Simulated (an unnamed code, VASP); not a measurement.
ZnH: VASP beside the unnamed code

The input INCAR:

```
SYSTEM = ZnH
PREC = Accurate
ENCUT = 600
EDIFF = 1E-6
ISMEAR = 0
SIGMA = 0.1
LREAL = .False.
LASPH = .True.
NELM = 100
ALGO = Normal
ISIF = 3
LWAVE = .False.
LCHARG = .False.
GGA = PE
IBRION = 2
NSW = 90
EDIFFG = -0.04
```

KPOINTS

```
Automatic mesh
0
Gamma
  6 6 6
  0 0 0
```

File POSCAR:

```
ZnH
1.0
    0.0000000000      2.3347076100      2.3347076100
    2.3347076100      0.0000000000      2.3347076100
    2.3347076100      2.3347076100      0.0000000000
Zn H
1 1
Direct
    0.0000000000      0.0000000000      0.0000000000
    0.2500000000      0.2500000000      0.2500000000
```

Input for the unnamed code:

```yaml
crystal:
  lattice:
    - [0.0, 2.33470761, 2.33470761]
    - [2.33470761, 0.0, 2.33470761]
    - [2.33470761, 2.33470761, 0.0]
  atoms:
    - { symbol: Zn, position: [0.0, 0.0, 0.0] }
    - { symbol: H, position: [0.25, 0.25, 0.25] }
basis:
  ecutwfc: 420
kpoints:
  mp_grid: { grid: [6, 6, 6] }
hamiltonian:
  xc: pbe
scf:
  occupations: { method: gaussian, width: 0.1 }
  lower_state_search: "off"
output:
  forces: true
  stress: true
  eigenvalues: true
relax:
  adjacent_minimum: "off"
  f_tol: 0.04
  max_steps: 70
  cell: { stress_tol: 0.4 }
```

Change from the starting cell: species swapped into the AlP type (F-43m, No. 216).

Alike in both runs: task relaxation of cell and atoms; functional PBE; k mesh 6 × 6 × 6; occupations gaussian, width 0.1 eV; no spin polarisation.

```csv
,VASP,unnamed code
version,VASP 6.6.1,unnamed code
potentials or method,"VASP PAW PBE potentials, release 64 (Zn, H)","scalar-relativistic, plane waves, PAW"
plane-wave cutoff (eV),600,420
valence electrons in the cell,13,13
```

```csv
,VASP,unnamed code,unnamed code less VASP
"gap on the k mesh at the Fermi level, each at its own relaxed structure (eV)",none,none,-
relaxed volume (Å³/atom),10.81,10.77,-0.037
relaxed cell length with the largest relative difference (Å),3.127,3.123,-0.0036
energy change over the relaxation (meV/atom),-41,-42,-0.8
```

A gap of «none» marks a metal or a gap that the smearing closes.

Caveats: the k mesh is coarse (spacing up to 0.39 Å⁻¹), so the values aren't converged; the volume moved by over 15 %.

Time and hardware:

- unnamed code: 3.1 s of wall time on 1 thread of an Arm Neoverse V1, started by `dft run input.yaml --threads 1 --pin off --max-ram 2048MiB --backend cpu --events-out ev --progress --plain --runs-dir out`.

Each time is that of a single run on a host shared with other jobs, which can slow it. The unnamed code's time covers its whole relaxation, of 4 steps. The unnamed code was a development build. These times show the scale of the cost.
